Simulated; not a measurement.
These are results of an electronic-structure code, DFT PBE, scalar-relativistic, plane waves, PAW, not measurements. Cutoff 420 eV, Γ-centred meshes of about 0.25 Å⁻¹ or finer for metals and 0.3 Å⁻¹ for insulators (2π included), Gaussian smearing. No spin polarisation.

Temperature and zero-point effects are left out.

Two relaxed structures of Ti2SiTe2:

A.

```
Ti Si Te
1.0
     1.83789    1.06110    9.83222
    -1.83789    1.06110    9.83222
     0.00000   -2.12221    9.83222
Ti Si Te
2 1 2
Direct
  0.38227 0.38227 0.38227
  0.61774 0.61774 0.61774
  0.00000 0.00000 0.00000
  0.77578 0.77578 0.77578
  0.22422 0.22422 0.22422
```

B.

```
Ti Si Te
1.0
     3.65701    0.00000    0.00000
    -1.82851    3.16707    0.00000
     0.00000    0.00000   10.21864
Ti Si Te
2 1 2
Direct
  0.33333 0.66667 0.14213
  0.66667 0.33333 0.85787
  0.00000 0.00000 0.00000
  0.66667 0.33333 0.31767
  0.33333 0.66667 0.68233
```

Problem. Which form is favoured at zero pressure, and by what margin per atom?

Solution. They are level within the accuracy (3 meV/atom apart, with A the lower in these runs). A has space group R-3m (No. 166), 23.0 Å³/atom and no gap on its mesh; B has space group P-3m1 (No. 164), 23.7 Å³/atom and no gap. In A, around Ti lie 3 Si at 2.57 Å and 3 Te at 2.77 Å; around Si lie 6 Ti at 2.57 Å; Te is surrounded by 3 Ti at 2.77 Å. In B, around Ti lie 3 Si at 2.56 Å and 3 Te at 2.77 Å; around Si lie 6 Ti at 2.56 Å; Te is surrounded by 3 Ti at 2.77 Å. Both come from trial cells of a structure search.

The k mesh leaves some 4 meV/atom of noise in the energy of each metallic cell. Weakly bound directions are ill-defined at this level, which has no dispersion term (R-3m, P-3m1), and this can change margins and order among such cells. Spin–orbit coupling, which can matter for Te, is left out. Trial moments fell under 0.15 μB along the way in R-3m and P-3m1; another start might hold them. With atoms moved at random, A and B came back.

Wall-clock times with 5 atoms in the input, where recorded: PBE single point (2 runs), 6.6 to 13 s each; PBE cell relaxation (2 runs), 52 s to 2.1 min each. They ran on one thread of Intel Xeon 6975P-C (Granite Rapids). Launch command: `dft run input.yaml --threads 1 --pin off --max-ram 2560MiB --backend cpu --events-out ev --progress --plain --runs-dir out`. Each time covers all that its run computed. The hosts were shared, and the program was a development build.
